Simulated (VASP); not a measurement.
# GaP: GW band gap, scheme by scheme

GaP, F-43m (no. 216), 2 atoms in the cell. PBE, GW; PAW potentials Ga_d_GW, P_GW (PBE set).

| GW scheme | Iterations | Frequency points | Quasiparticle gap on the mesh (eV) | Gap of the starting point on the mesh (eV) | Quasiparticle gap at the zone centre (eV) | Starting gap at the zone centre (eV) | Correction of the gap between the band edges on the mesh (eV) | Time (s) |
|---|---|---|---|---|---|---|---|---|
| evGW0 low-scaling | 4 | 12 | 2.21 | 1.63 | 2.82 | 1.82 | 0.58 | 2292 |
| evGW0 | 4 | 96 | 2.23 | 1.63 | 2.85 | 1.82 | 0.60 | 189 |
| QSGW0 | 4 | 96 | 2.23 | 1.63 | 2.88 | 1.82 | 0.60 | 456 |
| COHSEX | 6 | 1 | 3.25 | 1.63 | 3.77 | 1.82 | 1.62 | 440 |

Limits: the gaps are those between levels on the mesh, so a band edge that lies off it isn't seen; row 4: static COHSEX leaves out the dynamics of the screening and gives gaps that are too wide.

## Input of the first row

INCAR.step1:
```
SYSTEM = GaP
PREC = Accurate ; ENCUT = 500
ISMEAR = 0 ; SIGMA = 0.05
LASPH = .TRUE. ; LREAL = .FALSE.
GGA = PE ; ALGO = Normal
EDIFF = 1E-8 ; NELM = 150
LWAVE = .TRUE. ; LCHARG = .FALSE.
KPAR = 4
```

INCAR.step2, as INCAR.step1 but for:
```
- ALGO = Normal
- NELM = 150
+ ALGO = Exact
+ NELM = 1
+ ISTART = 1
+ NBANDS = 192
+ LOPTICS = .TRUE.
```

INCAR.step3:
```
SYSTEM = GaP
PREC = Accurate ; ENCUT = 500
ISMEAR = 0 ; SIGMA = 0.05
LASPH = .TRUE. ; LREAL = .FALSE.
GGA = PE ; ALGO = EVGW0R
NBANDS = 192 ; NBANDSGW = 19
ENCUTGW = 160 ; NOMEGA = 12
PRECFOCK = Fast ; ISTART = 1
LWAVE = .FALSE. ; LCHARG = .FALSE.
NELMGW = 4 ; MAXMEM = 1800
LFOCKSTD = .TRUE.
```

KPOINTS:
```
k-points
0
Gamma
  4 4 4
```

POSCAR:
```
GaP
1.0
    0.0000000000      2.7252500000      2.7252500000
    2.7252500000      0.0000000000      2.7252500000
    2.7252500000      2.7252500000      0.0000000000
Ga P
1 1
Direct
    0.0000000000      0.0000000000      0.0000000000
    0.7500000000      0.7500000000      0.7500000000
```

Commands (each step's output is kept before the next begins):
```
cat potpaw_PBE.64/Ga_d_GW/POTCAR potpaw_PBE.64/P_GW/POTCAR > POTCAR
cp INCAR.step1 INCAR
mpirun -np 4 vasp_std > vasp.out
cp INCAR.step2 INCAR
mpirun -np 4 vasp_std > vasp.out
cp INCAR.step3 INCAR
mpirun -np 4 vasp_std > vasp.out
```

Changes of the last row against the first:
```
(step 3)
- ALGO = EVGW0R
- NOMEGA = 12
- NELMGW = 4
- MAXMEM = 1800
- LFOCKSTD = True
+ ALGO = QPGW
+ NOMEGA = 1
+ NELMGW = 6
+ LOPTICS = True
+ LPEAD = True
+ KPAR = 4
```

VASP 6.6.1 took 2292 s on 4 cores (Intel Xeon Platinum 8259CL @ 2.50GHz (Skylake/Cascade Lake)), a shared host.
